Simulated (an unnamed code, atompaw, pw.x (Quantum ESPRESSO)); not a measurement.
# Equation-of-state test of one PAW (atompaw) potential (gallium)

atompaw 4.2.0.5 input, output lines left out:

```
Ga 31
GGA-PBE scalarrelativistic loggrid 1500 logderivrange -3 5 201
4 4 3 0 0 0
4 0 1
4 1 2
0 0 0
c
c
c
v
c
c
v
c
2
2.65 2.35 2.00 1.75
y
0.05
n
y
4.55
n
y
0.4
y
1.75
n
custom polynom2 7 10 vanderbiltortho sinc
bessel
1.70
1.70
2.65
2.65
2.50
2.65
```

Atomic tests: cutoffs needed: 12 Ry and 21 Ry (the cutoffs (Ry, on a coarse ladder) from which the occupation-weighted sum of valence levels, in a spherical-Bessel basis at the reference potential, stays within 10 and 1 mRy of its value at 400 Ry); ghost test: no extra level below or beside the all-electron valence levels (s, p, d, f tested) (spherical-Bessel basis up to 400 Ry, 20 bohr box); lowest eigenvalue of the overlap operator: 0.26 (s channel).

Crystal test: bcc Ga in pw.x 7.5, no spin, 14³ k-points, Fermi–Dirac smearing 0.01 Ry, cutoffs 40/400 Ry. The reference is all-electron LAPW (unnamed code) with the same functional, mesh and smearing; V0 and B0 come from Birch–Murnaghan fits to the pressures at five volumes. Errors are pseudo minus all-electron; Δ is the rms difference of the E(V) curves that follow from these fits, minima aligned, over ±6 % about the mean V0. Mesh and smearing are coarse, so the numbers serve the comparison and aren't converged zero-temperature values; the lattice is a test structure that the element need not adopt.

All-electron: a0 = 3.373 Å (V0 = 19.18 Å³/atom), B0 = 46.6 GPa.

Question: How far does the potential miss the all-electron equation of state?

Answer: mean pressure error (GPa): +1.24; a0 (Å): 3.402; a0 error (%): +0.88; B0 error (%): -1.2; Δ (meV/atom): 5.2. This is a poor potential for the solid.

```json
{"V (Å³/atom)": "18.452", "P all-electron (GPa)": "2.00", "P pseudo (GPa)": "3.57"}
{"V (Å³/atom)": "18.937", "P all-electron (GPa)": "0.61", "P pseudo (GPa)": "1.99"}
{"V (Å³/atom)": "19.423", "P all-electron (GPa)": "-0.57", "P pseudo (GPa)": "0.66"}
{"V (Å³/atom)": "19.909", "P all-electron (GPa)": "-1.57", "P pseudo (GPa)": "-0.49"}
{"V (Å³/atom)": "20.394", "P all-electron (GPa)": "-2.44", "P pseudo (GPa)": "-1.47"}
```

Question: At the middle volume, how do free energy and pressure move when the wave cutoff is lowered (ecutrho held at 400 Ry)?

Answer:

```csv
cutoff (Ry),shift of F (meV/atom),shift of P (GPa)
18,+16.8,-0.62
24,+1.7,+0.00
32,+0.8,-0.02
```

The run at the middle volume (104 k-points, 8 iterations) took about 20 s on one core of a shared host (AMD EPYC 7R43 64-Core Processor, 256 threads, 1004 GiB, load 148).
